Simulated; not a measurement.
Structures of LiGeN: which is lowest?

Plane-wave DFT with scalar-relativistic PAW potentials, cutoff 500 eV, Γ-centred meshes chosen by cell and gap, Gaussian smearing with energies taken to zero width. Every cell was relaxed (cell and atoms) in a run of its own, within the symmetry of its start. Functional: r2SCAN.

Relaxed structures (starts from databases or built by putting these elements on another compound's sites):
A. P4/nmm, 6 atoms in the computed cell, a = 3.750 Å, c = 5.344 Å; sites (symmetry × multiplicity) Li 4mm × 2, Ge 4mm × 2, N -4m2 × 2; start: built
B. P6_3/mmc, 6 atoms in the computed cell, a = 3.458 Å, c = 8.385 Å; sites (symmetry × multiplicity) Li -3m. × 2, Ge -6m2 × 2, N -6m2 × 2; start: built

Question: Rank them by energy. Could pressure change the order?

Answer:
```tsv
structure	group	E − E(lowest) (meV/atom)	V (Å³/atom)	gap on mesh (eV)
A	P4/nmm	0.0	12.52	0.00
B	P6_3/mmc	396	14.47	0.00
```

A is lowest, 396 meV/atom under B. The lowest is also the densest of these, so pressure wouldn't bring one of the others in at first order. Other structures may lie lower than all of these, and vibrations aren't counted.

Cost: of two timed runs behind this (r2SCAN cell relaxation; inputs of 6 atoms), the shorter needed 93 s of wall time and the longer 1.8 min, on one thread of Arm Neoverse V2. The hosts were shared, so the times are rough. The program was a development build.
